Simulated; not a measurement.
# Single point on Nb2B

Cell: generated Nb2B in the CdI2 structure, strained and with atoms displaced, one atom being moved towards a neighbour.

LAPW, all electrons; functional PBE; scalar relativity, no spin–orbit coupling, cores by Dirac's equation, point nuclei. Coarse mesh: 3×3×2 (shift 0.0, 0.0, 0.5 mesh steps), σ = 0.15 eV (Fermi–Dirac). In metals such a mesh can move stress, forces and moments by their own size. No spin polarisation. The cell's electron count is odd, so a run with spin could end lower. Labels count atoms in the order given.

Extended XYZ with forces in eV/Å (pressure in GPa):

```xyz
3
Lattice="3.2859 -0.1174 0.1467 -1.7447 2.8249 -0.0851 0.2396 -0.0221 5.1343" Properties=species:S:1:pos:R:3:forces:R:3 pbc="T T T" pressure=6.82
B    -0.5343    1.4784    2.6035    5.1403    4.1956   -4.5001
Nb   -0.4154    3.5334    3.6023   -5.4107   -2.9218    4.4382
Nb    1.3820    2.5533    6.3088    0.2705   -1.2738    0.0619
```

Stress tensor (GPa, compression positive):
```
 12.42  17.56 -19.62
 17.56   2.15  -0.45
-19.62  -0.45   5.90
```
